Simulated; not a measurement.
Method: DFT PBE, scalar-relativistic, plane waves, PAW. All cells share a 420 eV cutoff and Γ-centred k meshes spaced at most about 0.3 Å⁻¹ (about 0.25 or finer for metals, 2π included). Spin is collinear in cells that carry moments; the others ran without spin or lost their moments.

All energies are static (0 K, no zero-point motion).

Question: Which of these relaxed structures of V₂MoS₆ is the lowest in energy?
A. (no moments) Space group P-31m (No. 162), trigonal, a = 5.514 Å, c = 6.889 Å. Around V lie 6 S at 2.36 Å, 3 V at 3.18 Å and 3 Mo at 3.18 Å; around Mo lie 6 S at 2.41 Å and 6 V at 3.18 Å; S is surrounded by 2 V at 2.36 Å and 1 Mo at 2.41 Å.
B. (parallel moments up to 0.8 μB) Space group P-6m2 (No. 187), hexagonal, a = 3.183 Å, c = 25.935 Å. Around V lie 6 S at 2.36 Å; Mo is surrounded by 6 S at 2.41 Å; S on its first site is surrounded by 3 Mo at 2.41 Å; S on its second site is surrounded by 3 V at 2.36 Å; 1 more site not described.

Answer: B. The other, A, lies 99 meV/atom higher. Counting S atoms around Mo and V (those within 1.25 times the shortest such distance or 1.15 times the sum of covalent radii, 1.27 where that leaves under three): B has V 6, Mo 6; A has V 6, Mo 6. Both come from invented guesses.

No dispersion correction is applied, so the spacing and binding between layers, chains or molecules are poorly described (P-6m2, P-31m), and this can change margins and order among such cells. No Hubbard U is applied to the 3d shell of V. The magnetic state reached may not be the lowest. Cells relaxed within their symmetry can be saddle points. Some candidate types were left out of the draw beforehand, so a known form may be missing.
